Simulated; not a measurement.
LaScP₂ (ordering on rocksalt) by several functionals

All numbers come from a plane-wave code. These are computed values for a non-magnetic cell that may be hypothetical; none is a measurement.

An ordered 4-atom cell of LaScP₂ on the rocksalt lattice (R-3m), relaxed with r2SCAN. Sc has 6 P at 2.74 Å; La has 6 P at 2.97 Å; P has 3 Sc at 2.74 Å and 3 La at 2.97 Å.

Space group R-3m:H (No. 166). a = 4.039 Å, b = 4.039 Å, c = 19.661 Å, α = 90.00°, β = 90.00°, γ = 120.00°
```json
{"atom": "Sc", "site": "3a", "symmetry": "-3m", "x": "0.0000", "y": "0.0000", "z": "0.0000"}
{"atom": "La", "site": "3b", "symmetry": "-3m", "x": "0.3333", "y": "0.6667", "z": "0.1667"}
{"atom": "P", "site": "6c", "symmetry": "3m", "x": "0.0000", "y": "0.0000", "z": "0.2598"}
```

Relaxed lattice by functional, symmetry kept:
```csv
functional,k mesh,a (Å),c (Å),volume (Å³/atom)
PBE,6×6×6,4.034,19.586,23.00
r2SCAN,6×6×6,4.039,19.661,23.15
```

Band edges at fixed r2SCAN geometry:

| level | k mesh | gap (eV) | kind | edges | least direct gap (eV) |
| --- | --- | --- | --- | --- | --- |
| PBE | 8×8×8 | none (overlap 0.71) | – | – | – |
| PBE+SOC | 8×8×8 | none (overlap 0.72) | – | – | – |
| r2SCAN | 8×8×8 | none (overlap 0.51) | – | – | – |

All runs use a smearing of 0.02 eV.
Wave cutoffs: 420 eV, 500 eV (r2SCAN).

With r2SCAN the bands overlap by 0.51 eV (counted from 1, band 16 peaks at Γ and band 17 bottoms out at F): no gap. With PBE+SOC the bands overlap by 0.72 eV (counted from 1, band 32 peaks at Γ and band 33 bottoms out at F): no gap.

No level opens a gap, but no hybrid is among them, and semilocal functionals can close a real gap.

Only the levels marked +SOC include spin-orbit coupling.

Where bands overlap the cell is a metal at that level, and these k meshes limit energies, forces and stress.

Time and hardware: 5 timed runs behind this (inputs of 4 atoms) took 7.6 to 48 s of wall time each (median 24 s), on 2 threads of Arm Neoverse V1. Of these: PBE band structure, 7.6 s; r2SCAN single point, 16 s; PBE relaxation, 24 s; r2SCAN relaxation, 25 s. Launch command: `dft run input.yaml --threads 2 --pin off --max-ram 2211MiB --backend cpu --events-out ev --progress --plain --runs-dir out`. This isn't a like-for-like benchmark. The hosts were shared, and the program was a development build.
